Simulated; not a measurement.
Input

```yaml
crystal:
  lattice:
    - [0.0, 3.4136764852, 3.4136764852]
    - [3.4136764852, 0.0, 3.4136764852]
    - [3.4136764852, 3.4136764852, 0.0]
  atoms:
    - { symbol: Pb, position: [0.125, 0.125, 0.125] }
    - { symbol: Pb, position: [0.875, 0.875, 0.875] }
hamiltonian:
  xc: lda
  pseudopotentials:
    kind: paw_fr
    paw:
      Pb: "pseudopotentials/Pb.paw"
basis:
  ecutwfc: 420
  fft_grid_basis: typed
kpoints:
  mp_grid: { grid: [8, 8, 8], shift: [0, 0, 0] }
magnetization:
  noncollinear: true
  spin_orbit: true
scf:
  occupations: { method: fermi_dirac, width: 0.1 }
```

and its output:

```
Warning: the record states the generating functional pbe (its physics header spells it `PBE`), which answers neither for hamiltonian.xc's functional nor for the lda family's — results may be inconsistent (PPs are generated against a specific XC)
Engine: dft, aarch64-unknown-linux-gnu
Pseudopotentials: kind: paw_fr
Pseudopotential: Pb, paw_fr, valence charge 14, recommended cutoff 420 eV (normal) 
Functional definition: SPW92
  exchange = slater_x
  correlation = pw_c
non-collinear run that drives no moment, with spin-orbit: no starting moment large enough to seed its density (crystal.atoms[].spin), no starting occupations that ask for one, no magnetisation constraint and no magnetic field, so the semilocal B_xc is pinned to zero
Crystal: 2 atoms, lattice volume = 79.560 Å³
Basis set: ecut = 420 eV, 1471 PW (Γ)
Bands: 36, of which v1, the nominal top of the filled ones, is band 28 counted from 1 (27 counted from 0)
Symmetry: 48 space group operations + 48 with time reversal
Magnetic group: BNS 227.129 (UNI 1631), of the structure as read, at distance tolerance 4.3e-5 Å
k-points: 29 of 512
Projection manifold: j_resolved (fully-relativistic pseudo-atomic orbitals)
Non-local potential: Pb, projectors of the file, l = 0: 2, l = 1: 4, l = 2: 4, l = 3: 4
PAW form: soft (Blöchl's): semilocal exchange-correlation on the pseudo side does not see the compensation charge
PAW frozen core: Pb, regenerated for the run's functional, and the local potential with it (the file was generated under x = pbe(κ = 0.804, μ = 0.2195149727645171), c = pbe(β = 0.06672455060314922))
PAW one-centre angular grid: Pb, 590 points (default); XC on 64 Gauss nodes
Initial density: superposition of atomic densities (chi_scale 0.1, normalization cell)
Initial wavefunctions: pseudopotential atomic-orbital guess
Functional: x = slater, c = lda
SCF iter   1: F=—  HF=-23278.103559 eV  |F-HF|=—  |Δ(HF+E_count)|=         —  Δρ=1.47e-2  dr2=2.08e-1  dr2_m=0.00e0 (ungated)  ethr=3.10e-3  |M|=0.00e0 ∫|m|=0.00e0 μB  |m|>n=0.0e0 m-floor=0.0e0 τ_xc=0.0e0  β_m=0.30  ⟨swp⟩=8.6  Hψ=2856  notcnv=0  defer=4
SCF iter   2: F=—  HF=-23278.060262 eV  |F-HF|=—  |Δ(HF+E_count)|=   4.33e-2  Δρ=9.49e-3  dr2=8.61e-2  dr2_m=0.00e0 (ungated)  ethr=7.44e-4  |M|=0.00e0 ∫|m|=0.00e0 μB  |m|>n=0.0e0 m-floor=0.0e0 τ_xc=0.0e0  β_m=0.57  ⟨swp⟩=1.7  Hψ=672  notcnv=0  defer=22
spin=Noncollinear: Kerker preconditioning applied to the charge; magnetization (m_x, m_y, m_z) channels mix plain (no charge-response kernel on spin).
SCF iter   3: F=—  HF=-23278.038845 eV  |F-HF|=—  |Δ(HF+E_count)|=   2.14e-2  Δρ=2.25e-3  dr2=2.52e-3  dr2_m=0.00e0 (ungated)  ethr=3.08e-4  |M|=0.00e0 ∫|m|=0.00e0 μB  |m|>n=0.0e0 m-floor=0.0e0 τ_xc=0.0e0  β_m=0.79  ⟨swp⟩=3.0  Hψ=1014  notcnv=0  defer=22
SCF iter   4: F=—  HF=-23278.038033 eV  |F-HF|=—  |Δ(HF+E_count)|=   8.12e-4  Δρ=3.38e-4  dr2=1.18e-4  dr2_m=0.00e0 (ungated)  ethr=9.01e-6  |M|=0.00e0 ∫|m|=0.00e0 μB  |m|>n=0.0e0 m-floor=0.0e0 τ_xc=0.0e0  β_m=0.82  ⟨swp⟩=2.0  Hψ=820  notcnv=0  defer=22
SCF iter   5: F=—  HF=-23278.038041 eV  |F-HF|=—  |Δ(HF+E_count)|=   8.55e-6  Δρ=1.24e-4  dr2=1.55e-5  dr2_m=0.00e0 (ungated)  ethr=4.23e-7  |M|=0.00e0 ∫|m|=0.00e0 μB  |m|>n=0.0e0 m-floor=0.0e0 τ_xc=0.0e0  β_m=0.91  ⟨swp⟩=2.0  Hψ=607  notcnv=0  defer=22
SCF iter   6: F=—  HF=-23278.038073 eV  |F-HF|=—  |Δ(HF+E_count)|=   3.17e-5  Δρ=3.03e-5  dr2=1.08e-6  dr2_m=0.00e0 (ungated)  ethr=5.54e-8  |M|=0.00e0 ∫|m|=0.00e0 μB  |m|>n=0.0e0 m-floor=0.0e0 τ_xc=0.0e0  β_m=0.96  ⟨swp⟩=2.0  Hψ=592  notcnv=0  defer=24
SCF iter   7: F=-23278.038073 eV  HF=-23278.038073 eV  |F-HF|=1.83e-8  |Δ(HF+E_count)|=   5.09e-7  Δρ=4.31e-6  dr2=9.77e-9  dr2_m=0.00e0 (ungated)  ethr=3.57e-10  |M|=0.00e0 ∫|m|=0.00e0 μB  |m|>n=0.0e0 m-floor=0.0e0 τ_xc=0.0e0  ⟨swp⟩=3.8  Hψ=1290  notcnv=0
SCF 1 converged in 7 iterations: F = -23278.038073 eV  dr2 = 9.77e-9
SCF converged after 7 iterations
Magnetization: |M| = 0.0000 μB,  M = (+0.0000, +0.0000, +0.0000) μB
Absolute magnetization: 0.0000 μB (∫|m|)
  site 0: m = (+0.0000, +0.0000, +0.0000) μB, |m| = 0.0000 μB  (R = 1.22 Å)
  site 1: m = (+0.0000, +0.0000, +0.0000) μB, |m| = 0.0000 μB  (R = 1.22 Å)
Free energy (F): -23278.038073 eV
Harris-Foulkes:  -23278.038073 eV  (|F-HF|=1.83e-8)
Internal energy: -23278.028660 eV  (E = F + TS)
E sigma→0 (E₀):  -23278.033367 eV
Entropy (-TS):   -0.009413 eV (-4.706 meV/atom)
Fermi energy:    6.969321 eV
--- Per-component energies (eV) ---
  E_band       = -179.554263
  E_kinetic    = 584.536509
  E_local      = -2720.235667  (includes V_loc(G=0)·N_el)
  E_nonlocal   = 709.825097
  E_hartree    = 1098.020770
  E_xc         = -437.410188
  E_vxc        = -266.319292  (∫ρ·V_xc dr)
  E_paw        = -20285.847398  (= ΣΔE_a)
  E_vpaw       = -683.401410  (= ΣTr[D̂ρ^β])
  E_aug_tail   = 0.000095  (compensation charges beyond the density's cutoff)
  E_ewald      = -2226.825617
  E_core_change = -0.092262  (= ΣΔE_core)
  E_smearing   = -0.009413  (= −TS)
  E_closure    = 0.000000  (closes the sum)
  Σ components = -23278.038073   (vs F -23278.038073, Δ=0.00e0)
```

Launched by

```sh
dft run input.yaml --threads 2 --pin off --max-ram 5120MiB --backend cpu --events-out ev --progress --plain --runs-dir out
```

On 2 threads of Arm Neoverse V1 (shared host) this took about 7 s of wall time and 13 s of CPU time.
